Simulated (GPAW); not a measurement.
Runs of GPAW 26.7.0 on GaF. Symmetry: F-43m, No. 216, cubic system. The conventional cell has a = 5.154 Å, b = 5.154 Å, c = 5.154 Å, α = 90.00°, β = 90.00°, γ = 90.00°. Ga (site symmetry -43m) is surrounded by 4 F at 2.23 Å. F (site symmetry -43m) has 4 Ga at 2.23 Å as nearest neighbours. The cell was built by a generator and needn't be a form met in nature.

| level | exact-exchange share | gap on the mesh (eV) |
| --- | --- | --- |
| PBEh(alpha) | 0.35 | 4.74 |
| PBEh(alpha) | 0.1 | (a) |
| PBE0 | 0.25 | 4.13 |
| PBEh(alpha) | 0.5 | (b) |
| PBEh(alpha) | 0.2 | 3.83 |

Alike in all rows: task single point; potentials or basis GPAW PAW data sets (gpaw-data 1.2.1), pw; no spin polarisation; cell as given; k mesh 3 × 3 × 3; cutoff (eV) 600; smearing fermi-dirac 0.05 eV; the mesh is coarse, so values aren't converged.

Question: Estimate the missing entries.

Answer: (a) 3.24; (b) 5.65.

Caveats: all runs use coarse meshes; exact exchange converges slowly with the k mesh, and this mesh is small; an odd mesh through Γ misses points on the zone boundary, where band edges often lie.

A k mesh can miss the band edges, and the runs leave out spin-orbit coupling on Ga.

Wall time of the runs with 2 atoms in the input: PBE0 single point, 73 s; PBEh(alpha) single point (4 runs), 53 s to 1.7 min each. They ran on 4 MPI ranks of Arm Neoverse V2. This isn't a like-for-like benchmark. The hosts were shared with other jobs.
